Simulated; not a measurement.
Level of theory: DFT PBE, scalar-relativistic, plane waves, PAW. Cutoff 420 eV, Γ-centred meshes of about 0.25 Å⁻¹ or finer for metals and 0.3 Å⁻¹ for insulators (2π included), Gaussian smearing. No spin polarisation.

Temperature and zero-point effects are left out.

Compare these two cells of LiTa3O4, each relaxed at this level.

A.

```
Li Ta O
1.0
     1.41526    0.81710   12.01835
    -1.41526    0.81710   12.01835
     0.00000   -1.63420   12.01835
Li Ta O
1 3 4
Direct
  0.00000 0.00000 0.00000
  0.74234 0.74234 0.74234
  0.50000 0.50000 0.50000
  0.25766 0.25766 0.25766
  0.36966 0.36966 0.36966
  0.12320 0.12320 0.12320
  0.63034 0.63034 0.63034
  0.87680 0.87680 0.87680
```

B.

```
Li Ta O
1.0
     2.85961    0.00000    0.00000
     0.00000    2.91218    0.00000
     0.00000    0.00000   10.89659
Li Ta O
1 3 4
Direct
  0.00000 0.00000 0.86638
  0.50000 0.00000 0.38125
  0.50000 0.50000 0.60252
  0.00000 0.50000 0.08357
  0.00000 0.00000 0.68684
  0.50000 0.00000 0.14073
  0.50000 0.50000 0.94272
  0.00000 0.50000 0.29600
```

Question: Which is lower in energy, and by how much?

Answer: B is lower, by 56 meV/atom. A has space group R-3m (No. 166), 10.4 Å³/atom and no gap on its mesh; B has space group Pmm2 (No. 25), 11.3 Å³/atom and no gap. Counting O atoms around Li and Ta (those within 1.25 times the shortest such distance or 1.15 times the sum of covalent radii; a plus sign parts nearer from farther groups; a slash parts the counts of unlike sites), A has Li 6, Ta 3+3/6 and B has Li 1+4, Ta 4/4+1/7. The lower one is the more open, so pressure narrows the difference. In A, Li has 6 O at 2.09 Å, 6 Li at 2.83 Å and 6 Ta at 3.18 Å; Ta on a site of symmetry 3m has 3 O at 2.16 Å, 3 O at 2.37 Å, 6 Ta at 2.83 Å and 3 Li at 3.18 Å; O on its first site has 3 Li at 2.09 Å and 3 Ta at 2.16 Å; 2 more sites not described. In B, Li is surrounded by 1 O at 1.96 Å, 4 O at 2.20 Å and 2 Ta at 2.78 Å; Ta on its first site is surrounded by 4 O at 2.24 Å, 1 O at 2.62 Å and 6 Ta at 2.82–2.91 Å; around O on its first site lie 1 Li at 1.96 Å and 4 Ta at 2.24 Å; 5 more sites not described. Both come from trial cells of a structure search, whose lowest cell (P1, 11.4 Å³/atom) lies 32 meV/atom below the lower of the two.

Spin–orbit coupling, which can matter for Ta, is left out. Trial moments fell under 0.15 μB along the way in R-3m and Pmm2; another start might hold them. With atoms moved at random, B (by 32 meV/atom) fell into a lower structure. A had no clear such test and can be a saddle point. Some types were kept out of the candidates beforehand, so the set may lack a known form.

The 56 meV/atom preference for B probably reflects how the two cells share out oxygen. With lithium as Li⁺ and oxygen as O²⁻, tantalum stays well below its group valence and keeps 5d electrons for metal–metal bonding, consistent with the absence of a gap in both cells. Short Ta–Ta contacts alone don't explain the ordering, since the described Ta site in each cell has six such neighbours.

What differs is the oxygen distribution. A gives every Ta six oxygens, whereas B combines oxygen-poor Ta with a seven-coordinate site. This suggests partial charge disproportionation, with metallic bonding concentrated among the more reduced atoms and Ta–O bonding around the more oxidised one. That gain appears to outweigh the loss of A's regular sixfold lithium coordination.

The comparison favours B's motif over A's but doesn't show that the compound resists decomposition into tantalum metal and lithium tantalates, a natural route for so reduced an oxide.

Wall time of the runs with 8 atoms in the input, where recorded: PBE single point (4 runs), 22 to 47 s each; PBE cell relaxation (3 runs), 3.8 to 15 min each. They ran on one thread of Intel Xeon at 2.7 GHz. Launch command: `dft run input.yaml --threads 1 --pin off --max-ram 2560MiB --backend cpu --events-out ev --progress --plain --runs-dir out`. This isn't a like-for-like benchmark. The hosts were shared, so the times are rough. The program was a development build.
